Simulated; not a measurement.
Equation of state of lutetium, hcp

Computed with DFT, LDA (PW92), plane waves (420 eV) with PAW, scalar-relativistic. (PAW data from PBE, frozen cores regenerated.)

The cell is scaled uniformly from the relaxed one, with fractional coordinates and shape fixed. Energies are extrapolated to zero smearing, pressures are those at the given smearing. Magnetic state: spin not included.

| V (Å³/atom) | E − E₀ (meV/atom) | P (GPa) |
| --- | --- | --- |
| 22.898 | 73.6 | 8.45 |
| 23.938 | 30.5 | 5.17 |
| 24.979 | 6.9 | 2.38 |
| 26.020 | 0.0 | 0.02 |
| 27.061 | 7.3 | -1.98 |
| 28.102 | 26.6 | -3.66 |
| 29.142 | 56.0 | -5.07 |

(1) Fit a third-order Birch-Murnaghan equation.

Answers

(1) V₀ = 25.98 Å³/atom, B₀ = 55 GPa, B₀′ = 3.1.

Time and hardware: 7 timed runs behind this (inputs of 2 atoms) took 13 to 19 s of wall time each (median 14 s), on 2 threads (processor not recorded). The program was a development build.
